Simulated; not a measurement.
Crystal: Cd, fcc type, 1 atom in the cell.

The calculation used an electronic-structure code, r²SCAN, all-electron LAPW, point nucleus.

k-mesh 13×13×13 Γ-centred; Fermi–Dirac smearing of 0.1 eV; no spin polarisation.

The fit to the energies gives V₀ = 21.714 Å³/atom (a₀ = 4.429 Å), B₀ = 52.9 GPa, B₀′ = 5.88.

**Question.** What pressure does the program print at V = 21.023 Å³/atom, and how far above the lowest computed point (V = 21.708 Å³/atom) does the energy lie?

**Answer.** 1.88 GPa and 3.91 meV/atom. All points:

| V (Å³/atom) | a (Å) | E − E(min) (meV/atom) | P (GPa) |
| --- | --- | --- | --- |
| 21.023 | 4.3811 | 3.91 | 1.88 |
| 21.708 | 4.4282 | 0.00 | 0.01 |
| 22.394 | 4.4744 | 3.27 | -1.49 |
| 23.080 | 4.5196 | 12.32 | -2.69 |
| 23.765 | 4.5639 | 25.98 | -3.66 |

This cubic structure is a model: it isn't the usual form of the substance at ambient conditions, and such phases are metastable or hypothetical.
